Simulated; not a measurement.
# GaSb: band edges up the ladder

Aim: the band edges of GaSb at several levels of theory, all at one geometry, and what each level costs.

Method: DFT PBEsol, scalar-relativistic, plane waves, PAW.

That is the level of the relaxation; later steps name their own.

1 further run of the same task is left out (set aside as unsound or not needed).

**Experimental background.**

Gallium antimonide (GaSb), zinc-blende phase

Gallium antimonide is a III-V semiconductor that crystallises in the cubic zinc-blende (sphalerite) structure, space group F-43m. The values below are for bulk crystals and come from reference works, so they suit a general comparison better than a fine test.

The cubic lattice parameter is 6.0954 Å at room temperature [5]. The mass density is 5.61 g cm⁻³ [9], in keeping with that cell. X-ray diffraction gives a linear thermal expansion coefficient of (7.75 ± 0.5) × 10⁻⁶ /K near room temperature [1]. Under pressure at room temperature, the sphalerite phase transforms to a white-tin structure at 7.65 GPa [14], though reported pressures vary between studies.

Two values are given for each room-temperature elastic constant: 88.34 and 88.5 GPa for C11, 40.23 and 40.4 GPa for C12, and 43.2 and 43.22 GPa for C44 [7]. The members of each pair differ by less than one per cent. The Debye temperature is 265 K [5].

Raman scattering at room temperature, on material of natural isotopic composition, places the zone-centre TO mode at 223.6 cm⁻¹ and the LO mode at 232.6 cm⁻¹ [2]. Another compiled LO energy, 29.8 meV at room temperature [4], lies about 8 cm⁻¹ above the Raman value. The static relative permittivity is 15.7 [6] and the high-frequency dielectric constant 14.44 [7], both at room temperature. Another compilation recommends 13.8 for the high-frequency constant, so the ratio of the two constants cannot decide between the LO energies. The Raman value, a direct measurement of the zone-centre mode, is to be preferred.

The band gap is 0.73 eV at room temperature [3], and the electron effective mass at the conduction band minimum is 0.042 m0 [8]. Electroreflectance gives a spin-orbit splitting of 756 ± 15 meV for the valence band top at Γ, measured at 10 K [1], and 430 ± 10 meV for the valence band at L [1]. The splitting at Γ is about as large as the gap itself. It raises the valence band top by about a third of its size, so a calculation without spin-orbit coupling should be compared with a gap roughly 0.25 eV wider than the measured one.

Reflectivity at 297 K shows the E1 peak at 2.02 eV and the E2 peak at 4.3 eV [11]. Such peak positions need not coincide with critical-point energies fitted to a dielectric function. Spectroscopic ellipsometry at room temperature gives a real refractive index of 4.388 at 1.5 eV, 5.239 at 2.0 eV, 4.312 at 2.5 eV, 3.785 at 3.5 eV and 3.450 at 4.0 eV [12]. The index then drops steeply to 1.586 at 4.5 eV, and continues through 1.369 at 5.0 eV and 1.212 at 5.5 eV to 0.935 at 6.0 eV [12].

The enthalpy of formation from the elements at 298 K is −41.86 kJ/mol, and the standard entropy at the same temperature is 77.36 J/(mol K) [13]. The heat capacity at constant pressure is 11.60 cal/(K mol) at 298.15 K [10].

Sources

[1] a printed reference work, on lattice and electronic properties of gallium compounds
[2] a printed reference work, on zone-centre phonons in semiconductors and insulators
[3] a printed reference work, on III-V semiconductor compounds and epitaxial growth
[4] a printed reference work, on band and phonon properties of III-V semiconductors
[5] a printed reference work, on physico-chemical properties of semiconductors by crystal structure
[6] a printed reference work, on semiconductor lattice properties for microwave transistors
[7] a printed reference work, on physical properties of gallium antimonide semiconductor
[8] a printed reference work, on semiconductor band gaps, effective masses and alloying
[9] a printed reference work, on properties of III-V compound semiconductors
[10] a printed reference work, on standard thermochemical properties of inorganic compounds
[11] a printed reference work, on reflectivity peaks and spin-orbit splittings of zinc-blende semiconductors
[12] a printed reference work, on physical properties of gallium antimonide and indium nitride
[13] a printed reference work, on standard thermodynamic data of elements and compounds
[14] a printed reference work, on physical properties of gallium arsenide and gallium antimonide

The values used for the comparison:

A printed reference work, data compilation reports, for a bulk crystal of GaSb at 4.2 K: band gap 0.811 eV (direct).

The runs below are set against these values where they give the same quantity.

### 1 The system as given

Symmetry: F-43m, No. 216, cubic system. Conventional cell: a = 6.111 Å, b = 6.111 Å, c = 6.111 Å, α = 90.00°, β = 90.00°, γ = 90.00°. Around Ga (site symmetry -43m) lie 4 Sb at 2.65 Å. Sb (site symmetry -43m) has 4 Ga at 2.65 Å as nearest neighbours.

Structure file:

```cif
data_structure
_symmetry_space_group_name_H-M 'F-43m'
_symmetry_Int_Tables_number 216
_cell_length_a 6.1112
_cell_length_b 6.1112
_cell_length_c 6.1112
_cell_angle_alpha 90.000
_cell_angle_beta 90.000
_cell_angle_gamma 90.000
_cell_volume 228.24
loop_
_atom_site_label
_atom_site_type_symbol
_atom_site_symmetry_multiplicity
_atom_site_Wyckoff_symbol
_atom_site_fract_x
_atom_site_fract_y
_atom_site_fract_z
_atom_site_occupancy
Ga1 Ga 4 a 0.00000 0.00000 0.00000 1
Sb1 Sb 4 d 0.25000 0.25000 0.75000 1
```

It is the result of an earlier relaxation at this level (volume 28.53 Å³/atom; gap on the mesh: none (metal)).

### 2 Levels with PBEsol, 250 eV and coarse mesh

File input.yaml:

```yaml
crystal:
  lattice:
    - [0.0, 3.0556142847, 3.0556142847]
    - [3.0556142847, 0.0, 3.0556142847]
    - [3.0556142847, 3.0556142847, 0.0]
  atoms:
    - { symbol: Ga, position: [0.0, 0.0, 0.0] }
    - { symbol: Sb, position: [0.25, 0.25, 0.25] }
basis:
  ecutwfc: 250
kpoints:
  mp_grid: { grid: [4, 4, 4] }
  band_path:
    path:
      - [0.0, 0.0, 0.0]
      - [-0.5, -0.5, 0.0]
      - [-0.375, -0.375, 0.25]
      - [-0.375, 0.0, 0.375]
      - [0.0, 0.0, 0.5]
      - [-0.5, -0.25, 0.25]
    npoints: 1
hamiltonian:
  xc: pbesol
scf:
  occupations: { method: gaussian, width: 0.1 }
  n_extra_bands: 4
output:
  forces: true
  stress: true
  eigenvalues: true
```

The run is started by

```
dft run input.yaml --threads 2 --pin off --max-ram 5120MiB --backend cpu --events-out ev --progress --plain --runs-dir out
```

Output:

```text
Warning: basis.ecutwfc = 250 eV is below the records' recommended 420 eV, and the density's cutoff is lower with it unless basis.ecutrho_ratio is high enough to keep the records' density cutoff: compare with a run at a higher cutoff
Warning: RAYON_NUM_THREADS=2 ignored (pool sized by the plan → 2); use --threads N
scf.n_extra_bands = 4 over 14 filled bands (N_el = 28.0): the run solves 18 bands
Engine: dft, x86_64-unknown-linux-gnu
Pseudopotentials: kind: paw
Pseudopotential: Ga, paw, valence charge 13, recommended cutoff 420 eV (normal), Ga.paw
Pseudopotential: Sb, paw, valence charge 15, recommended cutoff 420 eV (normal), Sb.paw
Functional definition: PBEsol
  exchange = pbesol_x
  correlation = pbesol_c
Crystal: 2 atoms, lattice volume = 57.059 Å³
Basis set: ecut = 250 eV, 531 PW (Γ), exchange–correlation on 48×48×48 points (8 copies of the dense FFT grid, shifted against one another)
Bands: 18, of which v1, the nominal top of the filled ones, is band 14 counted from 1 (13 counted from 0)
Symmetry: 24 space group operations
Space group: F-43m (ITA 216), of the structure as read, at distance tolerance 3.8e-5 Å
k-points: 8 of 64 (time reversal used)
Non-local potential: Ga, projectors of the file, l = 0: 2, l = 1: 2, l = 2: 3, l = 3: 1
Non-local potential: Sb, projectors of the file, l = 0: 2, l = 1: 2, l = 2: 2, l = 3: 2
PAW form: soft (Blöchl's): semilocal exchange-correlation on the pseudo side does not see the compensation charge
PAW frozen core: Ga, regenerated for the run's functional, and the local potential with it (the file was generated under x = pbe(κ = 0.804, μ = 0.2195149727645171), c = pbe(β = 0.06672455060314922))
PAW frozen core: Sb, regenerated for the run's functional, and the local potential with it (the file was generated under x = pbe(κ = 0.804, μ = 0.2195149727645171), c = pbe(β = 0.06672455060314922))
PAW one-centre angular grid: Ga, 590 points (default); XC on 64 Gauss nodes
PAW one-centre angular grid: Sb, 590 points (default); XC on 64 Gauss nodes
Initial density: superposition of atomic densities (neutral atoms: chi_scale 0, normalization atom), corrected by the library's trained network
Initial wavefunctions: pseudopotential atomic-orbital guess
Functional: x = pbesol(κ = 0.804, μ = 0.12345679012345678), c = pbesol(β = 0.046)
SCF iter   1: F=—  HF=-10149.105555 eV  |F-HF|=—  |Δ(HF+E_count)|=         —  Δρ=1.50e-2  dr2=5.21e-2  ethr=1.77e-3  ⟨swp⟩=5.4  Hψ=664  notcnv=0
preconditioner: auto → none  [insulator: Δε(μ)=0.317 eV  Ē_g=14.414 eV  σ=0.100 eV  W_gap=0.71  n_scr=14 (ndim 8)  ℏωp=20.9 eV  f_vac=0.093  D(μ)=0.54/eV (n_scr^D=0)  ε∞_Penn≈3.1]
SCF iter   2: F=—  HF=-10148.901370 eV  |F-HF|=—  |Δ(HF+E_count)|=   2.04e-1  Δρ=1.15e-2  dr2=4.43e-2  ethr=1.86e-4  ⟨swp⟩=2.0  Hψ=352  notcnv=0
SCF iter   3: F=—  HF=-10148.892215 eV  |F-HF|=—  |Δ(HF+E_count)|=   9.15e-3  Δρ=3.53e-3  dr2=3.82e-3  ethr=1.58e-4  ⟨swp⟩=2.0  Hψ=234  notcnv=0
SCF iter   4: F=—  HF=-10148.891187 eV  |F-HF|=—  |Δ(HF+E_count)|=   1.03e-3  Δρ=1.09e-3  dr2=1.24e-3  ethr=1.36e-5  ⟨swp⟩=2.0  Hψ=217  notcnv=0
SCF iter   5: F=—  HF=-10148.890707 eV  |F-HF|=—  |Δ(HF+E_count)|=   4.80e-4  Δρ=1.53e-4  dr2=9.63e-6  ethr=4.42e-6  ⟨swp⟩=3.0  Hψ=257  notcnv=0
SCF iter   6: F=—  HF=-10148.890703 eV  |F-HF|=—  |Δ(HF+E_count)|=   3.63e-6  Δρ=1.09e-5  dr2=4.32e-8  ethr=3.57e-10  ⟨swp⟩=4.5  Hψ=770  notcnv=0
SCF iter   7: F=-10148.890703 eV  HF=-10148.890703 eV  |F-HF|=4.80e-10  |Δ(HF+E_count)|=   2.38e-8  Δρ=1.74e-6  dr2=1.04e-9  ethr=1.54e-10  ⟨swp⟩=1.6  Hψ=454  notcnv=0
SCF 1 converged in 7 iterations: F = -10148.890703 eV  dr2 = 1.04e-9
NSCF: frozen V_eff on 6 k-points
SCF converged after 7 iterations
Free energy (F): -10148.890703 eV
Harris-Foulkes:  -10148.890703 eV  (|F-HF|=4.80e-10)
Internal energy: -10148.888068 eV  (E = F + TS)
E sigma→0 (E₀):  -10148.889386 eV
Entropy (-TS):   -0.002635 eV (-1.318 meV/atom)
Fermi energy:    7.673822 eV
--- Per-component energies (eV) ---
  E_band       = -275.712958
  E_kinetic    = 331.099665
  E_local      = -3918.882193  (includes V_loc(G=0)·N_el)
  E_nonlocal   = 801.882613
  E_hartree    = 1803.274343
  E_xc         = -206.507289
  E_vxc        = -155.320140  (∫ρ·V_xc dr)
  E_paw        = -6464.240132  (= ΣΔE_a)
  E_vpaw       = -941.013890  (= ΣTr[D̂ρ^β])
  E_aug_tail   = -0.027433  (compensation charges beyond the density's cutoff)
  E_ewald      = -2496.682478
  E_core_change = 1.194835  (= ΣΔE_core)
  E_smearing   = -0.002635  (= −TS)
  E_closure    = -0.000000  (closes the sum)
  Σ components = -10148.890703   (vs F -10148.890703, Δ=0.00e0)
--- Forces (eV/Å), atoms counted from 1 ---
  atom   1  Ga     0.00000000    -0.00000000     0.00000000
  atom   2  Sb    -0.00000000     0.00000000    -0.00000000
  max |Σ_I F_I| component: 7.40e-17 eV/Å
--- Stress (GPa, compression-positive) ---
        0.876576       0.000000      -0.000000
       -0.000000       0.876576       0.000000
       -0.000000       0.000000       0.876576
  P = ⅓ Tr σ = 0.8766 GPa (8.766 kbar)
--- Band table (eV; the first three rows and the last of 8) ---
  k-point 0: bands = ["-21.3977", "-21.3977", "-21.3977", "-21.3624", "-21.3624", "-8.4301", "-8.4301", "-8.4301", "-8.3698", "-8.3698", "-3.9218", "7.5691", "7.6388", "7.6388", "7.6388", "10.3840", "10.3840", "10.3840"]
  k-point 1: bands = ["-21.3761", "-21.3761", "-21.3617", "-21.3321", "-21.3321", "-8.4052", "-8.4035", "-8.4035", "-8.3412", "-8.3412", "-3.3045", "3.5642", "6.9390", "6.9390", "8.3683", "11.2604", "11.2604", "12.7895"]
  k-point 2: bands = ["-21.3448", "-21.3448", "-21.3398", "-21.3075", "-21.3075", "-8.3924", "-8.3673", "-8.3673", "-8.3155", "-8.3155", "-2.2949", "1.2217", "6.4965", "6.4965", "7.9578", "11.3672", "11.3672", "13.9594"]
  k-point 7: bands = ["-21.3793", "-21.3759", "-21.3522", "-21.3399", "-21.3346", "-8.4428", "-8.3927", "-8.3645", "-8.3559", "-8.3410", "-1.4316", "0.9218", "4.2507", "4.4689", "11.3083", "11.8890", "11.9959", "12.3319"]
```

It took 1.7 s on 2 threads of Intel Xeon at 2.50GHz (Skylake/Cascade Lake), shared host; peak memory 0.31 GiB.

Levels at named points, in eV from the top of the last band filled by count:

```csv
point,band 12,band 13,band 14,band 15,band 16,band 17
Γ,-0.07,0.00,0.00,0.00,2.75,2.75
X,-6.85,-2.59,-2.59,0.82,1.13,8.72
U,-6.67,-3.65,-2.20,1.32,3.83,6.58
K,-6.67,-3.65,-2.20,1.32,3.83,6.58
L,-6.42,-1.14,-1.14,0.32,3.73,3.73
W,-6.72,-3.39,-3.17,3.67,4.25,4.36
```

### 3 Levels with LDA

Edit input.yaml of step 2 so:

```diff
@@ -9,5 +9,5 @@
 basis:
-  ecutwfc: 250
+  ecutwfc: 420
 kpoints:
-  mp_grid: { grid: [4, 4, 4] }
+  mp_grid: { grid: [12, 12, 12] }
   band_path:
@@ -22,3 +22,3 @@
 hamiltonian:
-  xc: pbesol
+  xc: lda
 scf:
```

The run is started by

```
dft run input.yaml --threads 2 --pin off --max-ram 5120MiB --backend cpu --events-out ev --progress --plain --runs-dir out
```

Output, cut to the lines that bear on the results:

```text
Warning: RAYON_NUM_THREADS=2 ignored (pool sized by the plan → 2); use --threads N
scf.n_extra_bands = 4 over 14 filled bands (N_el = 28.0): the run solves 18 bands
[...]
[... 3 set-up lines as earlier in the session ...]
Functional definition: SPW92
[...]
Crystal: 2 atoms, lattice volume = 57.059 Å³
Basis set: ecut = 420 eV, 1139 PW (Γ)
Bands: 18, of which v1, the nominal top of the filled ones, is band 14 counted from 1 (13 counted from 0)
[... 2 set-up lines as earlier in the session ...]
k-points: 72 of 1728 (time reversal used)
[...]
SCF iter   1: F=—  HF=-10043.048513 eV  |F-HF|=—  |Δ(HF+E_count)|=         —  Δρ=5.69e-3  dr2=8.89e-3  ethr=1.77e-3  ⟨swp⟩=5.9  Hψ=6613  notcnv=0
[...]
SCF iter   6: F=-10043.044473 eV  HF=-10043.044473 eV  |F-HF|=9.86e-10  |Δ(HF+E_count)|=   3.10e-9  Δρ=4.36e-6  dr2=9.47e-9  ethr=3.57e-10  ⟨swp⟩=5.6  Hψ=5999  notcnv=0
[...]
NSCF: frozen V_eff on 6 k-points
SCF converged after 6 iterations
Free energy (F): -10043.044473 eV
[...]
E sigma→0 (E₀):  -10043.044408 eV
Entropy (-TS):   -0.000131 eV (-0.065 meV/atom)
Fermi energy:    7.473542 eV
[...]
--- Forces (eV/Å), atoms counted from 1 ---
  atom   1  Ga     0.00000000     0.00000000     0.00000000
  atom   2  Sb    -0.00000000     0.00000000     0.00000000
[...]
--- Stress (GPa, compression-positive) ---
       -1.588264       0.000000      -0.000000
       -0.000000      -1.588264       0.000000
       -0.000000       0.000000      -1.588264
  P = ⅓ Tr σ = -1.5883 GPa (-15.883 kbar)
--- Band table (eV; the first three rows and the last of 72) ---
  k-point 0: bands = ["-21.2602", "-21.2602", "-21.2602", "-21.2390", "-21.2390", "-7.6816", "-7.6816", "-7.6816", "-7.6319", "-7.6319", "-4.1325", "7.2731", "7.4277", "7.4277", "7.4277", "10.2017", "10.2017", "10.2017"]
[...]
```

Wall time 7.9 s (2 threads of Intel Xeon at 2.50GHz (Skylake/Cascade Lake), shared host); peak memory 0.41 GiB.

Levels at named points, in eV from the top of the last band filled by count:

```csv
point,band 12,band 13,band 14,band 15,band 16,band 17
Γ,-0.15,0.00,0.00,0.00,2.77,2.77
X,-6.86,-2.58,-2.58,0.84,1.17,8.65
U,-6.68,-3.63,-2.19,1.33,3.82,6.54
K,-6.68,-3.63,-2.19,1.33,3.82,6.54
L,-6.42,-1.15,-1.15,0.29,3.75,3.75
W,-6.72,-3.37,-3.15,3.63,4.27,4.35
```

[end of part 1 of 2]
